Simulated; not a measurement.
# TiAl₂N₃: start and end of a relaxation

A trial structure of TiAl₂N₃ was built thus: random cell by space group and Wyckoff sites (P4/mmm, No. 123). Its size is a rough estimate.

start.cif

```cif
data_structure
_symmetry_space_group_name_H-M 'P4/mmm'
_symmetry_Int_Tables_number 123
_cell_length_a 4.0278
_cell_length_b 4.0278
_cell_length_c 5.4887
_cell_angle_alpha 90.000
_cell_angle_beta 90.000
_cell_angle_gamma 90.000
_cell_volume 89.04
loop_
_atom_site_label
_atom_site_type_symbol
_atom_site_symmetry_multiplicity
_atom_site_Wyckoff_symbol
_atom_site_fract_x
_atom_site_fract_y
_atom_site_fract_z
_atom_site_occupancy
Ti1 Ti 1 a 0.00000 0.00000 0.00000 1
Al1 Al 2 f 0.50000 0.00000 0.00000 1
N1 N 2 g 0.00000 0.00000 0.63889 1
N2 N 1 d 0.50000 0.50000 0.50000 1
```

Method: DFT PBE, scalar-relativistic, plane waves, PAW. Cutoff 420 eV, Gaussian smearing, Γ-centred meshes. Cell and atoms relax first on a coarse mesh and then on a finer one. In between, the cell is made exact in the group found at 0.06 Å. In metals the finer mesh still leaves noise of several meV/atom or more. The steps can't lower the symmetry of their start. Collinear spin, starting moments Ti 1.0 μB.

end.cif

```cif
data_structure
_symmetry_space_group_name_H-M 'P4/mmm'
_symmetry_Int_Tables_number 123
_cell_length_a 5.2378
_cell_length_b 5.2378
_cell_length_c 5.0148
_cell_angle_alpha 90.000
_cell_angle_beta 90.000
_cell_angle_gamma 90.000
_cell_volume 137.58
loop_
_atom_site_label
_atom_site_type_symbol
_atom_site_symmetry_multiplicity
_atom_site_Wyckoff_symbol
_atom_site_fract_x
_atom_site_fract_y
_atom_site_fract_z
_atom_site_occupancy
Ti1 Ti 1 a 0.00000 0.00000 0.00000 1
Al1 Al 2 f 0.50000 0.00000 0.00000 1
N1 N 2 g 0.00000 0.00000 0.61841 1
N2 N 1 d 0.50000 0.50000 0.50000 1
```

The symmetry stays P4/mmm (No. 123). The volume per atom grows by 54.5 %, from 14.8 to 22.9 Å³. The shortest distance goes from 1.52 Å (N–N) to 1.19 Å (N–N). The ratio c/a of the conventional cell changes by a factor of 0.70. The energy falls by about 1.4 eV/atom (the start's value is from the coarse mesh).

For TiAl₂N₃, the volume per atom is 22.93 Å³, the density is 1.74 g/cm³ and the formation energy is +1.20 eV/atom. The gap on the 8×8×8 mesh of the 6-atom cell is 0 eV (a metal) and the net moment per atom is 0.42 μB. The moment by site is N 2.5 μB.

Energies over the elements count from the elements' standard structures at the same level (N₂ as a molecule), with no fitted energy shifts. The separate elements lie lower, so it is unstable against them.

The last run used collinear spin and Gaussian smearing of 0.10 eV. Another magnetic order may lie lower. A structure relaxed within its symmetry needn't be a true minimum. In all, the 3 runs took 2.3 min on 1 thread of Intel(R) Xeon(R) 6975P-C (Granite Rapids), with other jobs on the host. Another cell of TiAl2N3 relaxed alike but without spin, in P3m1, lies 2.47 eV/atom lower, so this cell isn't the stable form at this level. Site moments count only spheres around the atoms; the net moment includes the space between them.
